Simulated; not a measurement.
input.yaml

```yaml
crystal:
  lattice:
    - [0.0, 2.1585031487, 2.1585031487]
    - [2.1585031487, 0.0, 2.1585031487]
    - [2.1585031487, 2.1585031487, 0.0]
  atoms:
    - { symbol: Ta, position: [0.0, 0.0, 0.0] }
hamiltonian:
  xc: r2scan
  pseudopotentials:
    kind: paw
    paw:
      Ta: "pseudopotentials/Ta.paw"
basis:
  ecutwfc: 500
  fft_grid_basis: typed
kpoints:
  mp_grid: { grid: [14, 14, 14], shift: [0, 0, 0] }
magnetization:
  spin_polarized: false
scf:
  occupations: { method: fermi_dirac, width: 0.1 }
  lower_state_search: "off"
output:
  stress: true
```

Terminal output

```
Engine: dft, x86_64-unknown-linux-gnu
Pseudopotentials: kind: paw
Pseudopotential: Ta, paw, valence charge 13, recommended cutoff 500 eV (meta_gga) 
Functional definition: r2SCAN
  parameter k0 = 0.174
  parameter k1 = 0.065
  parameter a1 = 4.9479
  exchange = r2scan_x(k0 = k0, k1 = k1, a1 = a1)
  correlation = r2scan_c
Crystal: 1 atoms, lattice volume = 20.114 Å³
Basis set: ecut = 500 eV, 531 PW (Γ), exchange–correlation on 96×96×96 points (64 copies of the dense FFT grid, shifted against one another)
Bands: 11, of which v1, the nominal top of the filled ones, is band 7 counted from 1 (6 counted from 0)
Symmetry: 48 space group operations
Space group: Fm-3m (ITA 225), of the structure as read, at distance tolerance 2.7e-5 Å
k-points: 104 of 2744
Non-local potential: Ta, projectors of the file, l = 0: 3, l = 1: 2, l = 2: 2, l = 3: 1
PAW form: soft (Blöchl's): semilocal exchange-correlation on the pseudo side does not see the compensation charge
PAW frozen core: Ta, regenerated for the run's functional (the file was generated under x = pbe(κ = 0.804, μ = 0.2195149727645171), c = pbe(β = 0.06672455060314922))
PAW one-centre angular grid: Ta, 590 points (default); XC on 160 Gauss nodes
Initial density: superposition of atomic densities (neutral atoms: chi_scale 0, normalization atom), corrected by the library's trained network
Initial wavefunctions: pseudopotential atomic-orbital guess
Functional: x = r2scan, c = r2scan; τ floored in thin density (d = 2e-4 eV/Å³)
SCF iter   1: F=-9944.027708 eV  HF=-9944.014778 eV  |F-HF|=1.29e-2  |Δ(HF+E_count)|=         —  Δρ=6.80e-3  dr2=3.65e-3  dr2_τ=1.34e-2  ethr=1.77e-3  ⟨swp⟩=5.5  Hψ=6959  notcnv=0
SCF iter   2: F=-9944.028503 eV  HF=-9944.027402 eV  |F-HF|=1.10e-3  |Δ(HF+E_count)|=   1.26e-2  Δρ=4.77e-3  dr2=2.10e-3  dr2_τ=3.74e-4  ethr=2.81e-5  ⟨swp⟩=2.7  Hψ=2584  notcnv=0
SCF iter   3: F=-9944.028695 eV  HF=-9944.028684 eV  |F-HF|=1.10e-5  |Δ(HF+E_count)|=   1.28e-3  Δρ=5.09e-4  dr2=2.35e-5  dr2_τ=4.53e-5  ethr=1.61e-5  ⟨swp⟩=2.0  Hψ=1720  notcnv=0
SCF iter   4: F=-9944.028698 eV  HF=-9944.028695 eV  |F-HF|=2.23e-6  |Δ(HF+E_count)|=   1.10e-5  Δρ=2.43e-4  dr2=3.30e-6  dr2_τ=8.31e-7  ethr=1.81e-7  ⟨swp⟩=2.9  Hψ=2005  notcnv=0
iter 5 did not close the SCF: its close was put off for the readings that it lacked (scf_convergence_deferred on its scf_iter line)
SCF iter   5: F=-9944.028698 eV  HF=-9944.028698 eV  |F-HF|=4.16e-8  |Δ(HF+E_count)|=   2.39e-6  Δρ=3.03e-5  dr2=6.79e-8  dr2_τ=4.85e-8  ethr=2.54e-8  ⟨swp⟩=2.0  Hψ=1800  notcnv=0
SCF iter   6: F=-9944.028698 eV  HF=-9944.028698 eV  |F-HF|=1.34e-8  |Δ(HF+E_count)|=   4.38e-8  Δρ=9.94e-6  dr2=1.09e-8  dr2_τ=3.12e-9  ethr=5.22e-10  ⟨swp⟩=2.4  Hψ=4253  notcnv=0
SCF 1 converged in 6 iterations: F = -9944.028698 eV  dr2 = 1.09e-8
SCF converged after 6 iterations
Free energy (F): -9944.028698 eV
Harris-Foulkes:  -9944.028698 eV  (|F-HF|=1.34e-8)
Internal energy: -9943.989456 eV  (E = F + TS)
E sigma→0 (E₀):  -9944.009077 eV
Entropy (-TS):   -0.039242 eV (-39.242 meV/atom)
Fermi energy:    16.653191 eV
--- Per-component energies (eV) ---
  E_band       = -146.789048
  E_kinetic    = 363.181581
  E_local      = -609.671512  (includes V_loc(G=0)·N_el)
  E_nonlocal   = 13.528120
  E_hartree    = 207.282079
  E_xc         = -203.066094
  E_vxc        = -219.969476  (∫ρ·V_xc dr)
  E_paw        = -8422.220888  (= ΣΔE_a)
  E_vpaw       = -119.429206  (= ΣTr[D̂ρ^β])
  E_aug_tail   = 0.000085  (compensation charges beyond the density's cutoff)
  E_vtau       = 11.006491  (kinetic-family band-sum trace: ∫τ·v_τ [+ j·A + Jᵃ·Aᵃ] dr)
  E_ewald      = -1292.266547
  E_core_change = -0.756280  (= ΣΔE_core)
  E_smearing   = -0.039242  (= −TS)
  E_closure    = 0.000000  (closes the sum)
  Σ components = -9944.028698   (vs F -9944.028698, Δ=0.00e0)
--- Stress (GPa, compression-positive) ---
      -13.197098      -0.000000       0.000000
        0.000000     -13.197098      -0.000000
       -0.000000      -0.000000     -13.197098
  P = ⅓ Tr σ = -13.1971 GPa (-131.971 kbar)
```

Launched by

```sh
dft run input.yaml --threads 1 --pin off --max-ram 3584MiB --backend cpu --events-out ev --progress --plain --runs-dir out
```

On 1 thread of Intel(R) Xeon(R) Platinum 8259CL CPU @ 2.50GHz (Skylake/Cascade Lake) (shared host) this took about 5.8 s of wall time and 5.7 s of CPU time.
